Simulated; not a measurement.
input.yaml

```yaml
crystal:
  lattice:
    - [3.9893142047, 0.0, 0.0]
    - [-1.9946571024, 3.4548474449, 0.0]
    - [0.0, 0.0, 2.4542400291]
  atoms:
    - { symbol: Co, position: [1.0, 1.0, 0.0], spin: 1.71 }
    - { symbol: Co, position: [0.3333333333, 0.6666666667, 0.5], spin: 1.772 }
    - { symbol: Co, position: [0.6666666667, 0.3333333333, 0.5], spin: 1.772 }
hamiltonian:
  xc: revpbe
  pseudopotentials:
    kind: paw
    paw:
      Co: "pseudopotentials/Co.paw"
basis:
  ecutwfc: 420
  fft_grid_basis: typed
kpoints:
  mp_grid: { grid: [12, 12, 17], shift: [0, 0, 0] }
magnetization:
  spin_polarized: true
scf:
  occupations: { method: fermi_dirac, width: 0.05 }
```

Output

```
Engine: dft, aarch64-unknown-linux-gnu
Pseudopotentials: kind: paw
Pseudopotential: Co, paw, valence charge 17, recommended cutoff 420 eV (normal) 
Functional definition: revPBE
  parameter kappa = 1.245
  parameter beta = 0.06672455060314922
  exchange = pbe_x(kappa = kappa, mu = beta*pi^2/3)
  correlation = pbe_c(beta = beta)
Crystal: 3 atoms, lattice volume = 33.825 Å³
Basis set: ecut = 420 eV, 669 PW (Γ)
Bands: 34, of which v1, the nominal top of the filled ones, is band 26 counted from 1 (25 counted from 0)
Symmetry: 24 space group operations
Space group: P6/mmm (ITA 191), of the structure as read, at distance tolerance 3.2e-5 Å
Magnetic group: BNS 191.233 (UNI 1463), of the structure as read, at distance tolerance 3.2e-5 Å
k-points: 171 of 2448
Non-local potential: Co, projectors of the file, l = 0: 3, l = 1: 2, l = 2: 3, l = 3: 1
PAW form: soft (Blöchl's): semilocal exchange-correlation on the pseudo side does not see the compensation charge
PAW frozen core: Co, regenerated for the run's functional, and the local potential with it (the file was generated under x = pbe(κ = 0.804, μ = 0.2195149727645171), c = pbe(β = 0.06672455060314922))
PAW one-centre angular grid: Co, 590 points (default); XC on 64 Gauss nodes
Initial density: superposition of atomic densities (chi_scale 0.1, normalization cell)
Starting moments: Σ|m| = 5.254 μB on 3 of 3 sites
Initial wavefunctions: pseudopotential atomic-orbital guess
Functional: x = revpbe(κ = 1.245, μ = 0.2195149727645171), c = pbe(β = 0.06672455060314922)
SCF iter   1: F=—  HF=-15387.435354 eV  |F-HF|=—  |Δ(HF+E_count)|=         —  Δρ=1.03e-1 (↑1.43e-2 ↓1.03e-1)  dr2=2.59e0  dr2_m=6.57e-1  M=5.302 μB ∫|m|=5.496 μB  β_m=0.30  ethr=3.10e-3  ⟨swp⟩=5.6  Hψ=39389  notcnv=0
Mixer restart at iter 1: flushing history
SCF iter   2: F=—  HF=-15386.766019 eV  |F-HF|=—  |Δ(HF+E_count)|=   6.69e-1  Δρ=4.97e-2 (↑2.84e-2 ↓4.97e-2)  dr2=1.81e-1  dr2_m=4.51e-1  M=5.309 μB ∫|m|=5.576 μB  β_m=0.41  ethr=3.10e-3  ⟨swp⟩=2.2  Hψ=18734  notcnv=0  defer=420
SCF iter   3: F=—  HF=-15387.882455 eV  |F-HF|=—  |Δ(HF+E_count)|=    1.12e0  Δρ=1.79e-2 (↑1.77e-2 ↓1.79e-2)  dr2=8.23e-3  dr2_m=9.39e-2  M=5.211 μB ∫|m|=5.578 μB  β_m=0.54  ethr=3.56e-4  ⟨swp⟩=2.5  Hψ=18384  notcnv=0  defer=420
SCF iter   4: F=—  HF=-15388.576915 eV  |F-HF|=—  |Δ(HF+E_count)|=   6.94e-1  Δρ=1.07e-2 (↑1.07e-2 ↓9.17e-3)  dr2=7.89e-2  dr2_m=2.01e-3  M=5.091 μB ∫|m|=5.557 μB  β_m=0.77  ethr=1.61e-5  ⟨swp⟩=2.4  Hψ=24128  notcnv=0  defer=395
SCF iter   5: F=—  HF=-15388.686345 eV  |F-HF|=—  |Δ(HF+E_count)|=   1.09e-1  Δρ=2.39e-2 (↑1.30e-2 ↓2.39e-2)  dr2=3.34e-1  dr2_m=1.35e-2  M=5.048 μB ∫|m|=5.544 μB  β_m=0.49  ethr=1.61e-5  ⟨swp⟩=3.0  Hψ=25285  notcnv=0  defer=382  recentre
SCF iter   6: F=—  HF=-15388.676540 eV  |F-HF|=—  |Δ(HF+E_count)|=   9.80e-3  Δρ=2.78e-3 (↑1.67e-3 ↓2.78e-3)  dr2=1.01e-3  dr2_m=1.18e-3  M=5.036 μB ∫|m|=5.537 μB  β_m=0.67  ethr=1.61e-5  ⟨swp⟩=2.5  Hψ=25573  notcnv=0  defer=400
SCF iter   7: F=—  HF=-15388.678803 eV  |F-HF|=—  |Δ(HF+E_count)|=   2.26e-3  Δρ=2.04e-3 (↑2.04e-3 ↓7.59e-4)  dr2=1.19e-3  dr2_m=1.45e-4  M=5.023 μB ∫|m|=5.544 μB  β_m=0.62  ethr=1.97e-6  ⟨swp⟩=2.0  Hψ=22075  notcnv=0  defer=398
SCF iter   8: F=—  HF=-15388.679259 eV  |F-HF|=—  |Δ(HF+E_count)|=   4.56e-4  Δρ=3.61e-4 (↑1.85e-4 ↓3.61e-4)  dr2=2.94e-5  dr2_m=1.73e-5  M=5.029 μB ∫|m|=5.545 μB  β_m=0.81  ethr=1.97e-6  ⟨swp⟩=2.0  Hψ=21689  notcnv=0  defer=398
SCF iter   9: F=—  HF=-15388.679360 eV  |F-HF|=—  |Δ(HF+E_count)|=   1.01e-4  Δρ=9.25e-5 (↑7.23e-5 ↓9.25e-5)  dr2=4.98e-6  dr2_m=6.05e-7  M=5.027 μB ∫|m|=5.545 μB  β_m=0.76  ethr=5.76e-8  ⟨swp⟩=2.0  Hψ=16197  notcnv=0  defer=398
SCF iter  10: F=—  HF=-15388.679363 eV  |F-HF|=—  |Δ(HF+E_count)|=   2.70e-6  Δρ=2.04e-5 (↑5.81e-6 ↓2.04e-5)  dr2=9.47e-8  dr2_m=4.29e-8  M=5.026 μB ∫|m|=5.545 μB  β_m=0.76  ethr=9.77e-9  ⟨swp⟩=2.0  Hψ=15494  notcnv=0  defer=398
SCF iter  11: F=—  HF=-15388.679363 eV  |F-HF|=—  |Δ(HF+E_count)|=   1.00e-8  Δρ=1.24e-5 (↑3.97e-6 ↓1.24e-5)  dr2=6.57e-8  dr2_m=6.75e-9  M=5.026 μB ∫|m|=5.545 μB  β_m=0.84  ethr=1.86e-10  ⟨swp⟩=2.4  Hψ=16848  notcnv=0  defer=398
SCF iter  12: F=-15388.679363 eV  HF=-15388.679363 eV  |F-HF|=2.49e-8  |Δ(HF+E_count)|=   3.25e-9  Δρ=8.49e-6 (↑1.83e-6 ↓8.49e-6)  dr2=2.90e-8  dr2_m=4.16e-9  M=5.026 μB ∫|m|=5.545 μB  ethr=1.29e-10  ⟨swp⟩=1.0  Hψ=26666  notcnv=0
SCF 1 converged in 12 iterations: F = -15388.679363 eV  dr2 = 2.90e-8
SCF converged after 12 iterations
Magnetization: 5.0263 μB (28.0132 up, 22.9868 down)
Absolute magnetization: 5.5470 μB (∫|ρ↑−ρ↓|, with the PAW one-centre terms)
Spin contamination: 0.0970 ħ² per cell (⟨S²⟩ above its minimum at these occupations)
Per-site moments (μB) at R_I (Å): [(1.7208825191692503, 1.01237401200375), (1.771298037606813, 0.9500830473541432), (1.7712980376068128, 0.9500830473541432)]
Free energy (F): -15388.679363 eV
Harris-Foulkes:  -15388.679363 eV  (|F-HF|=2.49e-8)
Internal energy: -15388.662517 eV  (E = F + TS)
E sigma→0 (E₀):  -15388.670940 eV
Entropy (-TS):   -0.016846 eV (-5.615 meV/atom)
Fermi energy:    18.056568 eV
--- Per-component energies (eV) ---
  E_band       = -769.538869
  E_kinetic    = 1357.968075
  E_local      = -8689.332585  (includes V_loc(G=0)·N_el)
  E_nonlocal   = 1362.816441
  E_hartree    = 3639.558558
  E_xc         = -476.265903
  E_vxc        = -613.805285  (∫ρ·V_xc dr)
  E_paw        = -4556.952149  (= ΣΔE_a)
  E_vpaw       = -1466.311376  (= ΣTr[D̂ρ^β])
  E_aug_tail   = 0.000277  (compensation charges beyond the density's cutoff)
  E_ewald      = -8026.356370
  E_core_change = -0.098862  (= ΣΔE_core)
  E_smearing   = -0.016846  (= −TS)
  E_closure    = -0.000000  (closes the sum)
  Σ components = -15388.679363   (vs F -15388.679363, Δ=0.00e0)
```

Cost: the run behind this (3 atoms in its input) took 19 s on 2 threads (processor not recorded). The program was a development build.
